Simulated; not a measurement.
# ThSb (rocksalt): zero-pressure volume and bulk modulus with LDA

Aim: take the cell of ThSb (rocksalt) to zero pressure with LDA, then fit an equation of state.

Computed with an electronic-structure code (DFT LDA, scalar-relativistic, plane waves, PAW, unless a step's input says otherwise).

2 further runs of the same task are left out: 1 for a known fault of the program, 1 that didn't finish.

## (1) Starting point

The structure is cubic, space group Fm-3m (No. 225). The conventional cell has a = 6.318 Å, b = 6.318 Å, c = 6.318 Å, α = 90.00°, β = 90.00°, γ = 90.00°. Around Th (site symmetry m-3m) lie 6 Sb at 3.16 Å. Sb (site symmetry m-3m) has 6 Th at 3.16 Å as nearest neighbours.

As a file:

```
CELL_PARAMETERS angstrom
0.00000 3.15900 3.15900
3.15900 0.00000 3.15900
3.15900 3.15900 0.00000
ATOMIC_POSITIONS crystal
Th 0.50000 0.50000 0.50000
Sb 0.00000 0.00000 0.00000
```

An earlier run on this cell at PBE gave 2.12 GPa at 31.525 Å³/atom (6×6×6 mesh), metallic.

## (2) At the given cell

File input.yaml:

```yaml
crystal:
  lattice:
    - [0.0, 3.158998374, 3.158998374]
    - [3.158998374, 0.0, 3.158998374]
    - [3.158998374, 3.158998374, 0.0]
  atoms:
    - { symbol: Th, position: [0.5, 0.5, 0.5] }
    - { symbol: Sb, position: [0.0, 0.0, 0.0] }
basis:
  ecutwfc: 420
  ecutrho_ratio: 4
kpoints:
  mp_grid: { grid: [6, 6, 6] }
hamiltonian:
  xc: lda
scf:
  occupations: { method: gaussian, width: 0.05 }
output:
  forces: true
  stress: true
  eigenvalues: true
```

Started as:

```sh
$ dft run input.yaml --threads 4 --pin off --max-ram 6144MiB --backend cpu --events-out ev --progress --plain --runs-dir out
```

Log (excerpt; [...] marks lines left out):

```text
Warning: RAYON_NUM_THREADS=4 ignored (pool sized by the plan → 4); use --threads N
[...]
Pseudopotentials: kind: paw
Pseudopotential: Th, paw, valence charge 12, recommended cutoff 420 eV (normal), Th.paw
Pseudopotential: Sb, paw, valence charge 15, recommended cutoff 420 eV (normal), Sb.paw
Functional definition: SPW92
[...]
Crystal: 2 atoms, lattice volume = 63.049 Å³
Basis set: ecut = 420 eV, 1243 PW (Γ)
Bands: 18, of which v1, the nominal top of the filled ones, is band 14 counted from 1 (13 counted from 0)
Symmetry: 48 space group operations
Space group: Fm-3m (ITA 225), of the structure as read, at distance tolerance 4.0e-5 Å
k-points: 16 of 216
[...]
SCF iter   1: F=—  HF=-19210.010890 eV  |F-HF|=—  |Δ(HF+E_count)|=         —  Δρ=5.41e-3  dr2=1.11e-2  ethr=1.77e-3  ⟨swp⟩=5.4  Hψ=1364  notcnv=0
[...]
SCF iter   6: F=-19210.005639 eV  HF=-19210.005639 eV  |F-HF|=6.09e-9  |Δ(HF+E_count)|=   9.90e-9  Δρ=6.39e-6  dr2=1.35e-8  ethr=3.70e-10  ⟨swp⟩=6.8  Hψ=1408  notcnv=0
[...]
SCF converged after 6 iterations
Free energy (F): -19210.005639 eV
[...]
E sigma→0 (E₀):  -19210.005181 eV
Entropy (-TS):   -0.000916 eV (-0.458 meV/atom)
Fermi energy:    12.734902 eV
[...]
--- Forces (eV/Å), atoms counted from 1 ---
  atom   1  Th     0.00000000     0.00000000    -0.00000000
  atom   2  Sb    -0.00000000     0.00000000     0.00000000
[...]
--- Stress (GPa, compression-positive) ---
       -2.411627       0.000000       0.000000
        0.000000      -2.411627       0.000000
        0.000000       0.000000      -2.411627
  P = ⅓ Tr σ = -2.4116 GPa (-24.116 kbar)
--- Band table (eV; the first three rows and the last of 16) ---
  k-point 0: bands = ["-27.5751", "-15.7772", "-15.7772", "-15.7294", "-15.7294", "-15.7294", "-5.2770", "-5.2770", "-5.2770", "2.2163", "11.5421", "11.5421", "11.5421", "12.7185", "12.7185", "12.7185", "13.6230", "13.6648"]
[...]
```

It took 0.52 s on 4 threads of Arm Neoverse V2, shared host; peak memory 0.33 GiB.

Result: volume 31.525 Å³/atom, pressure -2.41 GPa, metallic.

## (3) Stepping to 31.018 Å³/atom

input.yaml, as its differences from that of step 2:

```diff
@@ -2,5 +2,5 @@
   lattice:
-    - [0.0, 3.158998374, 3.158998374]
-    - [3.158998374, 0.0, 3.158998374]
-    - [3.158998374, 3.158998374, 0.0]
+    - [0.0, 3.1419772148, 3.1419772148]
+    - [3.1419772148, 0.0, 3.1419772148]
+    - [3.1419772148, 3.1419772148, 0.0]
   atoms:
```

Started as:

```sh
$ dft run input.yaml --threads 4 --pin off --max-ram 6144MiB --backend cpu --events-out ev --progress --plain --runs-dir out
```

Log (excerpt; [...] marks lines left out):

```text
Warning: RAYON_NUM_THREADS=4 ignored (pool sized by the plan → 4); use --threads N
[...]
[... 4 set-up lines as earlier in the session ...]
[...]
Crystal: 2 atoms, lattice volume = 62.035 Å³
Basis set: ecut = 420 eV, 1243 PW (Γ)
Bands: 18, of which v1, the nominal top of the filled ones, is band 14 counted from 1 (13 counted from 0)
[... 2 set-up lines as earlier in the session ...]
k-points: 16 of 216
[...]
SCF iter   1: F=—  HF=-19210.022128 eV  |F-HF|=—  |Δ(HF+E_count)|=         —  Δρ=5.51e-3  dr2=1.14e-2  ethr=1.77e-3  ⟨swp⟩=5.5  Hψ=1363  notcnv=0
[...]
SCF iter   6: F=-19210.016657 eV  HF=-19210.016657 eV  |F-HF|=7.78e-9  |Δ(HF+E_count)|=   1.55e-8  Δρ=6.11e-6  dr2=1.30e-8  ethr=3.70e-10  ⟨swp⟩=7.0  Hψ=1405  notcnv=0
[...]
SCF converged after 6 iterations
Free energy (F): -19210.016657 eV
[...]
E sigma→0 (E₀):  -19210.016195 eV
Entropy (-TS):   -0.000923 eV (-0.462 meV/atom)
Fermi energy:    12.970767 eV
[...]
--- Forces (eV/Å), atoms counted from 1 ---
  atom   1  Th     0.00000000    -0.00000000     0.00000000
  atom   2  Sb    -0.00000000     0.00000000    -0.00000000
[...]
--- Stress (GPa, compression-positive) ---
       -1.057525       0.000000       0.000000
        0.000000      -1.057525      -0.000000
        0.000000      -0.000000      -1.057525
  P = ⅓ Tr σ = -1.0575 GPa (-10.575 kbar)
--- Band table (eV; the first three rows and the last of 16) ---
  k-point 0: bands = ["-27.2785", "-15.5390", "-15.5390", "-15.4891", "-15.4891", "-15.4891", "-4.9894", "-4.9894", "-4.9894", "2.4047", "11.7830", "11.7830", "11.7830", "12.9536", "12.9536", "12.9536", "13.8812", "13.9301"]
[...]
```

Wall time 0.51 s (4 threads of Arm Neoverse V2, shared host); peak memory 0.33 GiB.

In short: volume 31.018 Å³/atom, pressure -1.06 GPa, no gap.

## (4) Stepping to 30.651 Å³/atom

input.yaml, as its differences from that of step 3:

```diff
@@ -2,5 +2,5 @@
   lattice:
-    - [0.0, 3.1419772148, 3.1419772148]
-    - [3.1419772148, 0.0, 3.1419772148]
-    - [3.1419772148, 3.1419772148, 0.0]
+    - [0.0, 3.1295552954, 3.1295552954]
+    - [3.1295552954, 0.0, 3.1295552954]
+    - [3.1295552954, 3.1295552954, 0.0]
   atoms:
```

Started as:

```sh
$ dft run input.yaml --threads 4 --pin off --max-ram 6144MiB --backend cpu --events-out ev --progress --plain --runs-dir out
```

Log (excerpt; [...] marks lines left out):

```text
Warning: RAYON_NUM_THREADS=4 ignored (pool sized by the plan → 4); use --threads N
[...]
[... 4 set-up lines as earlier in the session ...]
[...]
Crystal: 2 atoms, lattice volume = 61.302 Å³
Basis set: ecut = 420 eV, 1243 PW (Γ)
Bands: 18, of which v1, the nominal top of the filled ones, is band 14 counted from 1 (13 counted from 0)
[... 1 set-up line as earlier in the session ...]
Space group: Fm-3m (ITA 225), of the structure as read, at distance tolerance 3.9e-5 Å
k-points: 16 of 216
[...]
SCF iter   1: F=—  HF=-19210.024311 eV  |F-HF|=—  |Δ(HF+E_count)|=         —  Δρ=5.63e-3  dr2=1.17e-2  ethr=1.77e-3  ⟨swp⟩=5.6  Hψ=1385  notcnv=0
[...]
SCF iter   6: F=-19210.019096 eV  HF=-19210.019096 eV  |F-HF|=4.29e-9  |Δ(HF+E_count)|=   4.47e-8  Δρ=5.21e-6  dr2=9.61e-9  ethr=3.70e-10  ⟨swp⟩=6.8  Hψ=1405  notcnv=0
[...]
SCF converged after 6 iterations
Free energy (F): -19210.019096 eV
[...]
E sigma→0 (E₀):  -19210.018631 eV
Entropy (-TS):   -0.000930 eV (-0.465 meV/atom)
Fermi energy:    13.145656 eV
[...]
--- Forces (eV/Å), atoms counted from 1 ---
  atom   1  Th     0.00000000    -0.00000000     0.00000000
  atom   2  Sb    -0.00000000     0.00000000     0.00000000
[...]
--- Stress (GPa, compression-positive) ---
       -0.000259       0.000000      -0.000000
        0.000000      -0.000259      -0.000000
        0.000000       0.000000      -0.000259
  P = ⅓ Tr σ = -0.0003 GPa (-0.003 kbar)
--- Band table (eV; the first three rows and the last of 16) ---
  k-point 0: bands = ["-27.0587", "-15.3627", "-15.3627", "-15.3112", "-15.3112", "-15.3112", "-4.7763", "-4.7763", "-4.7763", "2.5449", "11.9619", "11.9619", "11.9619", "13.1280", "13.1280", "13.1280", "14.0721", "14.1272"]
[...]
```

Wall time 0.54 s (4 threads of Arm Neoverse V2, shared host); peak memory 0.34 GiB.

This gives: volume 30.651 Å³/atom, pressure 0.00 GPa, no gap.

## (5) Volume × 0.98 of the new zero

input.yaml, as its differences from that of step 4:

```diff
@@ -2,5 +2,5 @@
   lattice:
-    - [0.0, 3.1295552954, 3.1295552954]
-    - [3.1295552954, 0.0, 3.1295552954]
-    - [3.1295552954, 3.1295552954, 0.0]
+    - [0.0, 3.1085509357, 3.1085509357]
+    - [3.1085509357, 0.0, 3.1085509357]
+    - [3.1085509357, 3.1085509357, 0.0]
   atoms:
```

Started as:

```sh
$ dft run input.yaml --threads 4 --pin off --max-ram 6144MiB --backend cpu --events-out ev --progress --plain --runs-dir out
```

Log (excerpt; [...] marks lines left out):

```text
Warning: RAYON_NUM_THREADS=4 ignored (pool sized by the plan → 4); use --threads N
[...]
[... 4 set-up lines as earlier in the session ...]
[...]
Crystal: 2 atoms, lattice volume = 60.076 Å³
Basis set: ecut = 420 eV, 1211 PW (Γ)
Bands: 18, of which v1, the nominal top of the filled ones, is band 14 counted from 1 (13 counted from 0)
[... 2 set-up lines as earlier in the session ...]
k-points: 16 of 216
[...]
SCF iter   1: F=—  HF=-19210.017232 eV  |F-HF|=—  |Δ(HF+E_count)|=         —  Δρ=5.75e-3  dr2=1.20e-2  ethr=1.77e-3  ⟨swp⟩=5.6  Hψ=1388  notcnv=0
[...]
SCF iter   6: F=-19210.011869 eV  HF=-19210.011869 eV  |F-HF|=5.64e-9  |Δ(HF+E_count)|=   5.67e-8  Δρ=5.35e-6  dr2=1.04e-8  ethr=3.70e-10  ⟨swp⟩=6.9  Hψ=1404  notcnv=0
[...]
SCF converged after 6 iterations
Free energy (F): -19210.011869 eV
[...]
E sigma→0 (E₀):  -19210.011397 eV
Entropy (-TS):   -0.000945 eV (-0.473 meV/atom)
Fermi energy:    13.446838 eV
[...]
--- Forces (eV/Å), atoms counted from 1 ---
  atom   1  Th     0.00000000     0.00000000     0.00000000
  atom   2  Sb    -0.00000000     0.00000000     0.00000000
[...]
--- Stress (GPa, compression-positive) ---
        1.928357      -0.000000      -0.000000
       -0.000000       1.928357      -0.000000
        0.000000      -0.000000       1.928357
  P = ⅓ Tr σ = 1.9284 GPa (19.284 kbar)
--- Band table (eV; the first three rows and the last of 16) ---
  k-point 0: bands = ["-26.6805", "-15.0594", "-15.0594", "-15.0051", "-15.0051", "-15.0051", "-4.4097", "-4.4097", "-4.4097", "2.7872", "12.2705", "12.2705", "12.2705", "13.4284", "13.4284", "13.4284", "14.3994", "14.4671"]
[...]
```

It took 0.49 s on 4 threads of Arm Neoverse V2, shared host; peak memory 0.33 GiB.

Result: volume 30.038 Å³/atom, pressure 1.93 GPa, metallic.

## (6) Volume × 1.02 of the new zero

input.yaml, as its differences from that of step 5:

```diff
@@ -2,5 +2,5 @@
   lattice:
-    - [0.0, 3.1085509357, 3.1085509357]
-    - [3.1085509357, 0.0, 3.1085509357]
-    - [3.1085509357, 3.1085509357, 0.0]
+    - [0.0, 3.1502814312, 3.1502814312]
+    - [3.1502814312, 0.0, 3.1502814312]
+    - [3.1502814312, 3.1502814312, 0.0]
   atoms:
```

Started as:

```sh
$ dft run input.yaml --threads 4 --pin off --max-ram 6144MiB --backend cpu --events-out ev --progress --plain --runs-dir out
```

Log (excerpt; [...] marks lines left out):

```text
Warning: RAYON_NUM_THREADS=4 ignored (pool sized by the plan → 4); use --threads N
[...]
[... 4 set-up lines as earlier in the session ...]
[...]
Crystal: 2 atoms, lattice volume = 62.529 Å³
Basis set: ecut = 420 eV, 1243 PW (Γ)
Bands: 18, of which v1, the nominal top of the filled ones, is band 14 counted from 1 (13 counted from 0)
[... 2 set-up lines as earlier in the session ...]
k-points: 16 of 216
[...]
SCF iter   1: F=—  HF=-19210.017625 eV  |F-HF|=—  |Δ(HF+E_count)|=         —  Δρ=5.46e-3  dr2=1.12e-2  ethr=1.77e-3  ⟨swp⟩=5.4  Hψ=1360  notcnv=0
[...]
SCF iter   6: F=-19210.012357 eV  HF=-19210.012357 eV  |F-HF|=6.14e-9  |Δ(HF+E_count)|=   2.94e-9  Δρ=6.21e-6  dr2=1.30e-8  ethr=3.70e-10  ⟨swp⟩=6.7  Hψ=1406  notcnv=0
[...]
SCF converged after 6 iterations
Free energy (F): -19210.012357 eV
[...]
E sigma→0 (E₀):  -19210.011898 eV
Entropy (-TS):   -0.000919 eV (-0.460 meV/atom)
Fermi energy:    12.855157 eV
[...]
--- Forces (eV/Å), atoms counted from 1 ---
  atom   1  Th     0.00000000     0.00000000     0.00000000
  atom   2  Sb    -0.00000000     0.00000000    -0.00000000
[...]
--- Stress (GPa, compression-positive) ---
       -1.731391       0.000000      -0.000000
        0.000000      -1.731391      -0.000000
       -0.000000       0.000000      -1.731391
  P = ⅓ Tr σ = -1.7314 GPa (-17.314 kbar)
--- Band table (eV; the first three rows and the last of 16) ---
  k-point 0: bands = ["-27.4238", "-15.6557", "-15.6557", "-15.6069", "-15.6069", "-15.6069", "-5.1304", "-5.1304", "-5.1304", "2.3123", "11.6649", "11.6649", "11.6649", "12.8384", "12.8384", "12.8384", "13.7548", "13.8000"]
[...]
```

It took 0.54 s on 4 threads of Arm Neoverse V2, shared host; peak memory 0.33 GiB.

Read off: volume 31.264 Å³/atom, pressure -1.73 GPa, metallic.

## (7) Volume × 1.04 of the new zero

input.yaml, as its differences from that of step 6:

```diff
@@ -2,5 +2,5 @@
   lattice:
-    - [0.0, 3.1502814312, 3.1502814312]
-    - [3.1502814312, 0.0, 3.1502814312]
-    - [3.1502814312, 3.1502814312, 0.0]
+    - [0.0, 3.1707383773, 3.1707383773]
+    - [3.1707383773, 0.0, 3.1707383773]
+    - [3.1707383773, 3.1707383773, 0.0]
   atoms:
```

Started as:

```sh
$ dft run input.yaml --threads 4 --pin off --max-ram 6144MiB --backend cpu --events-out ev --progress --plain --runs-dir out
```

Log (excerpt; [...] marks lines left out):

```text
Warning: RAYON_NUM_THREADS=4 ignored (pool sized by the plan → 4); use --threads N
[...]
[... 4 set-up lines as earlier in the session ...]
[...]
Crystal: 2 atoms, lattice volume = 63.755 Å³
Basis set: ecut = 420 eV, 1243 PW (Γ)
Bands: 18, of which v1, the nominal top of the filled ones, is band 14 counted from 1 (13 counted from 0)
[... 2 set-up lines as earlier in the session ...]
k-points: 16 of 216
[...]
SCF iter   1: F=—  HF=-19209.998148 eV  |F-HF|=—  |Δ(HF+E_count)|=         —  Δρ=5.33e-3  dr2=1.09e-2  ethr=1.77e-3  ⟨swp⟩=5.4  Hψ=1368  notcnv=0
[...]
SCF iter   6: F=-19209.993052 eV  HF=-19209.993052 eV  |F-HF|=5.85e-9  |Δ(HF+E_count)|=   3.18e-8  Δρ=7.19e-6  dr2=1.62e-8  ethr=3.70e-10  ⟨swp⟩=4.7  Hψ=1378  notcnv=0
[...]
SCF converged after 6 iterations
Free energy (F): -19209.993052 eV
[...]
E sigma→0 (E₀):  -19209.992597 eV
Entropy (-TS):   -0.000911 eV (-0.455 meV/atom)
Fermi energy:    12.574709 eV
[...]
--- Forces (eV/Å), atoms counted from 1 ---
  atom   1  Th     0.00000000    -0.00000000    -0.00000000
  atom   2  Sb    -0.00000000     0.00000000     0.00000000
[...]
--- Stress (GPa, compression-positive) ---
       -3.283662      -0.000000       0.000000
       -0.000000      -3.283662       0.000000
        0.000000      -0.000000      -3.283662
  P = ⅓ Tr σ = -3.2837 GPa (-32.837 kbar)
--- Band table (eV; the first three rows and the last of 16) ---
  k-point 0: bands = ["-27.7766", "-15.9390", "-15.9390", "-15.8927", "-15.8927", "-15.8927", "-5.4725", "-5.4725", "-5.4725", "2.0888", "11.3788", "11.3788", "11.3788", "12.5589", "12.5589", "12.5589", "13.4472", "13.4849"]
[...]
```

It took 0.53 s on 4 threads of Arm Neoverse V2, shared host; peak memory 0.33 GiB.

In short: volume 31.877 Å³/atom, pressure -3.28 GPa, a metal on this mesh.

## (8) Volume × 1.06 of the new zero

input.yaml, as its differences from that of step 7:

```diff
@@ -2,5 +2,5 @@
   lattice:
-    - [0.0, 3.1707383773, 3.1707383773]
-    - [3.1707383773, 0.0, 3.1707383773]
-    - [3.1707383773, 3.1707383773, 0.0]
+    - [0.0, 3.1909347077, 3.1909347077]
+    - [3.1909347077, 0.0, 3.1909347077]
+    - [3.1909347077, 3.1909347077, 0.0]
   atoms:
```

Started as:

```sh
$ dft run input.yaml --threads 4 --pin off --max-ram 6144MiB --backend cpu --events-out ev --progress --plain --runs-dir out
```

Log (excerpt; [...] marks lines left out):

```text
Warning: RAYON_NUM_THREADS=4 ignored (pool sized by the plan → 4); use --threads N
[...]
[... 4 set-up lines as earlier in the session ...]
[...]
Crystal: 2 atoms, lattice volume = 64.981 Å³
Basis set: ecut = 420 eV, 1243 PW (Γ)
Bands: 18, of which v1, the nominal top of the filled ones, is band 14 counted from 1 (13 counted from 0)
[... 2 set-up lines as earlier in the session ...]
k-points: 16 of 216
[...]
SCF iter   1: F=—  HF=-19209.967316 eV  |F-HF|=—  |Δ(HF+E_count)|=         —  Δρ=5.26e-3  dr2=1.07e-2  ethr=1.77e-3  ⟨swp⟩=5.6  Hψ=1375  notcnv=0
[...]
SCF iter   6: F=-19209.962511 eV  HF=-19209.962511 eV  |F-HF|=4.98e-9  |Δ(HF+E_count)|=   2.20e-8  Δρ=8.46e-6  dr2=2.37e-8  ethr=3.70e-10  ⟨swp⟩=4.4  Hψ=1318  notcnv=0
[...]
SCF converged after 6 iterations
Free energy (F): -19209.962511 eV
[...]
E sigma→0 (E₀):  -19209.962059 eV
Entropy (-TS):   -0.000903 eV (-0.452 meV/atom)
Fermi energy:    12.303749 eV
[...]
--- Forces (eV/Å), atoms counted from 1 ---
  atom   1  Th     0.00000000    -0.00000000    -0.00000000
  atom   2  Sb    -0.00000000     0.00000000     0.00000000
[...]
--- Stress (GPa, compression-positive) ---
       -4.676773      -0.000000       0.000000
       -0.000000      -4.676773       0.000000
        0.000000       0.000000      -4.676773
  P = ⅓ Tr σ = -4.6768 GPa (-46.768 kbar)
--- Band table (eV; the first three rows and the last of 16) ---
  k-point 0: bands = ["-28.1175", "-16.2132", "-16.2132", "-16.1692", "-16.1692", "-16.1692", "-5.8033", "-5.8033", "-5.8033", "1.8739", "11.1031", "11.1031", "11.1031", "12.2890", "12.2890", "12.2890", "13.1487", "13.1811"]
[...]
```

It took 0.52 s on 4 threads of Arm Neoverse V2, shared host; peak memory 0.33 GiB.

Result: volume 32.490 Å³/atom, pressure -4.68 GPa, no gap.

## (9) Energy and pressure against volume

Energies have the smearing extrapolated to zero and count from the lowest point.

| volume (Å³/atom) | energy (meV/atom) | pressure (GPa) |
| --- | --- | --- |
| 30.038 | 3.62 | 1.93 |
| 30.651 | 0.00 | 0.00 |
| 31.264 | 3.37 | -1.73 |
| 31.877 | 13.02 | -3.28 |
| 32.490 | 28.29 | -4.68 |

volume (Å³/atom), energy (meV/atom) and a bar:
```
    30.04        3.6 ####
    30.65        0.0 
    31.26        3.4 ####
    31.88       13.0 ##############
    32.49       28.3 ##############################
```

## (10) Summary of results

| quantity | value |
| --- | --- |
| V0 | 30.651 Å³/atom |
| B0 | 91 GPa |
| gap on the mesh | none (metal) |
| time in all | 3.7 s |

**Reading.** LDA puts the minimum at 30.65 Å³/atom, -2.8 % from the cell given, which stood at 2.1 GPa under PBE, with a bulk modulus of 91 GPa. The PAW datasets were made for PBE. Spin–orbit coupling is left out, though the cell holds Th; in elements this heavy it can shift levels and gaps by tenths of an eV.
